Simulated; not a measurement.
A crystal relaxed with r2SCAN has space group P-4m2 (No. 115) and a = 4.433 Å, c = 6.342 Å.

| atom | site | x | y | z |
| --- | --- | --- | --- | --- |
| Mg | 1a | 0.0000 | 0.0000 | 0.0000 |
| Te | 2g | 0.0000 | 0.5000 | 0.2649 |
| Xx | 1c | 0.5000 | 0.5000 | 0.5000 |

With r2SCAN the gap is 2.10 eV and direct, at Γ. HSE06 gives a direct gap of 2.50 eV at Γ. With PBE the gap is 1.57 eV and direct, at Γ. Meshes: r2SCAN 6×6×4, HSE06 4×4×4, PBE 6×6×4. r2SCAN's ε∞ is 6.3 along x and y, 6.2 along z.

Question: Which element is Xx?
A. Hg
B. Zn
C. Cd

Answer: B. Xx is Zn: MgZnTe2 as one 4-atom ordering (P-4m2) on the zincblende lattice. Mg has 4 Te at 2.78 Å; Te has 2 Zn at 2.67 Å and 2 Mg at 2.78 Å; Zn has 4 Te at 2.67 Å.

(Calculated; spin-unpolarised; the phase may be known or hypothetical.)

No spin-orbit coupling is included; it can move band edges with weight on the heavy atoms by tenths of an eV.

The meshes of the hybrids are coarse, so their gaps aren't converged to the digits shown.

Timing: 7 timed runs behind this (inputs of 4 atoms) needed 15 s to 5.5 min of wall time each (median 65 s), on 2 threads of Arm Neoverse V1. For example: PBE band structure, 15 s; HSE06 single point, 2.4 min. This isn't a like-for-like benchmark. The hosts were shared with other jobs. The program was a development build.
